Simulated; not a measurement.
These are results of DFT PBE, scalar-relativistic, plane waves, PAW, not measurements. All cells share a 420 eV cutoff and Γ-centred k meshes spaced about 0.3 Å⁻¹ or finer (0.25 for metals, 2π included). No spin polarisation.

All energies are static (0 K, no zero-point motion).

Two relaxed structures of Ta3BN3:

1.

```xyz
7
Lattice="-2.1836 2.1836 4.3284 2.1836 -2.1836 4.3284 2.1836 2.1836 -4.3284" Properties=species:S:1:pos:R:3 pbc="T T T"
Ta    0.0000    2.1836    0.9915
Ta    2.1836    0.0000    0.9915
Ta    0.0000    0.0000    7.4413
B     0.0000    0.0000    5.2101
N     0.0000    2.1836    3.1226
N     2.1836    0.0000    3.1226
N     0.0000    0.0000    0.9415
```

2.

```xyz
7
Lattice="4.3523 0.0000 0.0000 0.0000 4.3523 0.0000 0.0000 0.0000 4.3523" Properties=species:S:1:pos:R:3 pbc="T T T"
Ta    2.1762    0.0000    0.0000
Ta    0.0000    2.1762    0.0000
Ta    0.0000    0.0000    2.1762
B     0.0000    0.0000    0.0000
N     0.0000    2.1762    2.1762
N     2.1762    0.0000    2.1762
N     2.1762    2.1762    0.0000
```

Question: Which is lower in energy, and by how much?

Answer: Cell 2 is lower, by 81 meV/atom. Cell 1 has space group I4mm (No. 107), 11.8 Å³/atom and no gap on its mesh; cell 2 has space group Pm-3m (No. 221), 11.8 Å³/atom and no gap. Counting B or N atoms around Ta (for each partner element, those within 1.25 times its shortest distance or 1.15 times the sum of covalent radii, where it is the nearest in units of that sum or under 1.3), cell 1 and cell 2 both have Ta 6. Both come from trial cells of a structure search.

Spin–orbit coupling, which can matter for Ta, is left out. Trial moments fell under 0.15 μB along the way in I4mm and Pm-3m; another start might hold them. Cell 2 has imaginary phonons (to 67i cm⁻¹ on its k mesh, which matters in a metal), so it may be a saddle point. A kick in its own cell came back all the same. With atoms moved at random, cell 1 came back.

Wall-clock times, where recorded: PBE single point (3 runs, 7 atoms), 6.7 to 37 s each on one thread; PBE cell relaxation (2 runs, 7 atoms), 22 s to 4.2 min each on one thread; PBE phonon run, 6.3 min on 3 threads. They ran on Arm Neoverse V1. Launch command of the longest: `dft run input.yaml --threads 3 --pin off --max-ram 7680MiB --backend cpu --events-out ev --progress --plain --runs-dir out`. Each time covers all that its run computed. The hosts were shared, and the program was a development build.
